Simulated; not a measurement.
## As2Pb: from a trial structure to a relaxed crystal

Method: DFT PBE, scalar-relativistic, plane waves, PAW. Cutoff 420 eV, Γ-centred k mesh, Gaussian smearing, no spin polarisation in the final step.

The start puts As2Pb on the sites of a reported ThCu2 cell (P6/mmm, No. 191), with Pb in place of Th, As in place of Cu, at a guessed volume.

```yaml
crystal:
  lattice:
    - [4.68524, 0.00000, 0.00000]
    - [-2.34262, 4.05754, 0.00000]
    - [0.00000, 0.00000, 3.69887]
  atoms:
    - { symbol: As, position: [0.33333, 0.66667, 0.50000] }
    - { symbol: As, position: [0.66667, 0.33333, 0.50000] }
    - { symbol: Pb, position: [0.00000, 0.00000, 0.00000] }
```

Steps on the 12×12×12 mesh (3 atoms). 5 of 7 steps are shown, and the free energy counts from the last. Trial steps that were taken back and renewals of the plane-wave basis can be among the rows.

```
step  ΔF (meV/atom) V (Å³/atom) P (GPa)
   1           17.1        23.44     2.74
   2            4.5        25.07    -0.85
   3            1.7        24.95    -0.27
   4            0.4        24.99     0.11
   7            0.0        25.10     0.01
```

A final relaxation ran on a 12×12×12 mesh. The relaxed crystal, P6/mmm (No. 191):

```
As Pb
1.0
     4.66485    0.00000    0.00000
    -2.33243    4.03988    0.00000
     0.00000    0.00000    3.99573
As Pb
2 1
Direct
  0.33333 0.66667 0.50000
  0.66667 0.33333 0.50000
  0.00000 0.00000 0.00000
```

```
Volume per atom          : 25.10 Å³
Density                  : 7.87 g/cm³
Energy over the elements : 0.22 eV/atom
Gap on the 12×12×12 mesh : 0 eV (a metal)
```

Formation energies are uncorrected and refer to the elements' standard structures at the same level.

The final run used a 12×12×12 mesh on its 3-atom cell and 0.10 eV smearing. The k mesh leaves about 4 meV/atom of noise in metals. Spin–orbit coupling is left out.

A structure relaxed within its symmetry needn't be a true minimum.

Cost: 3 runs of about 2 core-minutes in all, on Intel Xeon Platinum 8488C (Sapphire Rapids) (shared hosts).